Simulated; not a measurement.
# MoS2: the cost of one run

Method: DFT LDA, scalar-relativistic, plane waves, PAW, and further levels as typed in the inputs.

### Step 1. The starting structure

It takes space group P-3m1 (No. 164, trigonal). Conventional cell: a = 3.160 Å, b = 3.160 Å, c = 27.277 Å, α = 90.00°, β = 90.00°, γ = 120.00°. S (site symmetry 3m) is surrounded by 3 Mo at 2.40 Å. Mo (site symmetry 3m) has 6 S at 2.40 Å as nearest neighbours.

As a file:

```xyz
6
Lattice="3.1600 0.0000 0.0000 -1.5800 2.7366 0.0000 0.0000 0.0000 27.2770" Properties=species:S:1:pos:R:3 pbc="T T T"
S     1.5800    0.9122    9.0000
Mo    0.0000    1.8244   10.5650
S     1.5800    0.9122   12.1300
S     0.0000    1.8244   15.1470
Mo    1.5800    0.9122   16.7120
S     0.0000    1.8244   18.2770
```

### Step 2. Relaxing the atoms: Mo2S4 sheet, no spin

input.yaml reads:

```yaml
crystal:
  lattice:
    - [3.16, 0.0, 0.0]
    - [-1.58, 2.736640276, 0.0]
    - [0.0, 0.0, 27.277]
  atoms:
    - { symbol: S, position: [0.6666666667, 0.3333333333, 0.3299483081] }
    - { symbol: Mo, position: [0.3333333333, 0.6666666667, 0.3873226528] }
    - { symbol: S, position: [0.6666666667, 0.3333333333, 0.4446969975] }
    - { symbol: S, position: [0.3333333333, 0.6666666667, 0.5553030025] }
    - { symbol: Mo, position: [0.6666666667, 0.3333333333, 0.6126773472] }
    - { symbol: S, position: [0.3333333333, 0.6666666667, 0.6700516919] }
  periodic: [true, true, false]
scf:
  occupations: { method: gaussian, width: 0.02 }
  n_extra_bands: 6
output:
  forces: true
  stress: false
  write_density: true
  write_potential: true
  elf: true
  volumetric_format: npy
kpoints:
  mp_grid: { grid: [12, 12, 1] }
hamiltonian:
  xc: lda
relax:
  f_tol: 0.004
  max_steps: 100
```

On the command line:

```
dft run input.yaml --threads 8 --pin off --max-ram 24576MiB --backend cpu --events-out ev --progress --plain --runs-dir out
```

**Question.** How long does this run take on 8 threads of Arm Neoverse V1, shared host, and how much memory does it need?

About 13 s, with a peak of 0.97 GiB.
